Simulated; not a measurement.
All numbers below come from an electronic-structure code, DFT PBE, scalar-relativistic, plane waves, PAW. Settings: cutoff 420 eV, Γ-centred meshes spaced at most about 0.3 Å⁻¹, and about 0.25 Å⁻¹ or finer for metals (2π included), Gaussian smearing. No spin polarisation.

All energies are static (0 K, no zero-point motion).

Question: Order these relaxed structures of Si2Te4S by energy, lowest first, with the energy over the lowest of them.
A. Space group C2/m (No. 12), monoclinic, a = 6.926 Å, b = 3.848 Å, c = 14.431 Å, β = 98.9°. Si is surrounded by 6 Te at 2.69–2.84 Å; Te on its first site has 3 Si at 2.69–2.83 Å; Te on its second site has 2 S at 2.75 Å and 3 Si at 2.84 Å; S is surrounded by 4 Te at 2.75 Å.
B. Space group P-3m1 (No. 164), trigonal, a = 3.854 Å, c = 14.297 Å. Si is surrounded by 3 Te at 2.72 Å and 3 Te at 2.89 Å; Te on its first site is surrounded by 3 Si at 2.72 Å; Te on its second site has 3 Si at 2.89 Å and 3 S at 2.93 Å; S is surrounded by 6 Te at 2.93 Å.
C. Space group Immm (No. 71), orthorhombic, a = 7.402 Å, b = 7.459 Å, c = 9.217 Å. Si has 1 S at 2.29 Å, 4 Te at 2.85 Å and 1 Si at 2.88 Å; Te is surrounded by 1 Te at 2.80 Å and 2 Si at 2.85 Å; S has 2 Si at 2.29 Å.

Answer: A (0 meV/atom), B (59 meV/atom), C (176 meV/atom). Counting Si or Te atoms around S (for each partner element, those within 1.25 times its shortest distance or 1.15 times the sum of covalent radii, where it is the nearest in units of that sum or under 1.3; the shortest distance is added where it exceeds 1.18 times the sum of covalent radii): A has S 4; B has S 6 from 2.9 Å; C has S 2. C holds Te–Te pairs (shortest 2.80 Å) (bonds between like non-metal atoms; other contacts aren't counted). Origin: A, invented, then shaken at random and relaxed again; B and C, invented. Even the lowest of the cells shown lies +0.13 eV/atom against the elements.

Weakly bound directions are ill-defined at this level, which has no dispersion term (C2/m, P-3m1, Immm), and this can change margins and order among such cells. Spin–orbit coupling, which can matter for Te, is left out. Cells relaxed within their symmetry can be saddle points. Some candidate types were left out of the draw beforehand, so a known form may be missing.
